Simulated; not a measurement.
HgS:

```
CELL_PARAMETERS angstrom
3.71869 0.00000 0.00000
0.00000 3.71869 0.00000
0.00000 0.00000 3.71869
ATOMIC_POSITIONS crystal
Hg 0.00000 0.00000 0.00000
S 0.50000 0.50000 0.50000
```

The cell was built by a generator and needn't be a form met in nature.

| Property | Result |
| --- | --- |
| Program | unnamed code |
| Task | relaxation of cell and atoms |
| Functional | PBEsol0 |
| Potentials or basis | built-in PAW |
| Cutoff | 420 eV (not typed: the program's choice for these potentials) |
| k mesh | 4 × 4 × 4 |
| Occupations | fermi-dirac, width 0.05 eV |
| Spin | no spin polarisation |

At the start: volume 25.71 Å³/atom.

Problem. How do energy, volume and symmetry change on relaxing?

Solution. It ends after 8 steps and the volume is 19.11 Å³/atom (-25.7 %); space group Pm-3m (No. 221, to 0.05 Å).

Step by step:
```csv
step,energy change (eV),largest force (eV/Å),volume (Å³)
1,0.0000,0.0000,51.42
2,-0.4994,0.0000,44.26
3,-0.6981,0.0000,37.80
4,-0.6993,0.0000,38.31
5,-0.6993,0.0000,38.25
6,-0.6953,0.0000,38.25
7,-0.6953,0.0000,38.22
8,-0.6953,0.0000,38.22
```

Final structure:
```yaml
crystal:
  lattice:
    - [3.36857, 0.00000, 0.00000]
    - [0.00000, 3.36857, 0.00000]
    - [0.00000, 0.00000, 3.36857]
  atoms:
    - { symbol: Hg, position: [0.00000, 0.00000, 0.00000] }
    - { symbol: S, position: [0.50000, 0.50000, 0.50000] }
```

Caveat: the k mesh is coarse (spacing up to 0.42 Å⁻¹), so the values aren't converged, least of all with exact exchange; the volume moved by over 15 %; the plane-wave basis is chosen anew once the cell has moved, so the energies of steps on either side of that aren't comparable; the PAW data sets come from PBE, with cores solved anew for the run's functional, which leaves a small shift of forces and pressure.

Cost: a run of the PBEsol0 cell relaxation behind this (2 atoms in its input) took 89 s on 2 threads of Arm Neoverse N1, with a peak memory of 0.77 GiB. The command was `dft run input.yaml --threads 2 --pin off --max-ram 5632MiB --backend cpu --events-out ev --progress --plain --runs-dir out`. The host was shared, so the time is rough. The program was a development build.
